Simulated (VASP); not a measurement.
Input of a VASP 6.6.1 run:

The input INCAR:

```
SYSTEM = BaTiO3
PREC = Accurate
ENCUT = 520
EDIFF = 1E-6
ISMEAR = -1
SIGMA = 0.0137
LREAL = .FALSE.
LASPH = .TRUE.
NELM = 150
ALGO = Normal
ISIF = 2
LWAVE = .FALSE.
LCHARG = .FALSE.
ISPIN = 2
MAGMOM = 0 0 0 0 0
LORBIT = 11
LMAXMIX = 4
LDAU = .TRUE.
LDAUTYPE = 2
LDAUL = -1 2 -1
LDAUU = 0 2.83 0
LDAUJ = 0 0 0
LDAUPRINT = 1
GGA = PE
NBANDS = 32
```

The input KPOINTS:

```
Automatic mesh
0
Gamma
  5 5 1
  0 0.5 0
```

File POSCAR:

```
BaTiO3
1.0
    3.9944840000      0.0000000000      0.0000000000
    0.1491540000      4.0723280000      0.0000000000
    0.0000000000      0.0000000000     12.8574450000
Ba Ti O
1 1 3
Direct
    0.9989140000      0.9766070000      0.0801620000
    0.5071250000      0.4783980000      0.2188300000
    0.9803650000      0.4840130000      0.2220110000
    0.5185660000      0.4844820000      0.0737420000
    0.5084220000      0.9857030000      0.2265120000
```

Potentials or basis: VASP PAW PBE potentials, release 64 (Ba_sv, Ti_sv, O).

Run with:

```console
$ cat potpaw_PBE.64/Ba_sv/POTCAR potpaw_PBE.64/Ti_sv/POTCAR potpaw_PBE.64/O/POTCAR > POTCAR
$ mpirun -np 1 vasp_std > vasp.out
```

Q: Predict the net moment.

A: 0.00 μB per cell.

Q: What does it give for the band gap on the k mesh?

A: 2.30 eV, indirect (least direct gap 2.83 eV).

Forces in eV/Å, atoms in the order of the input:
```
Ba   0.062  0.048  0.290
Ti  -0.012 -0.072 -1.003
O    0.974 -0.059  0.571
O   -0.524 -0.019  0.026
O   -0.500  0.102  0.116
```

Caveat: spin-orbit coupling is left out, which moves the levels of the heavy elements. The state reached can hang on the start; a lower one may exist.

Run time: the PBE+U single point behind this (5 atoms in its input) needed 4.3 min on one MPI rank of Intel Xeon Platinum 8488C (Sapphire Rapids). The host was shared with other jobs.
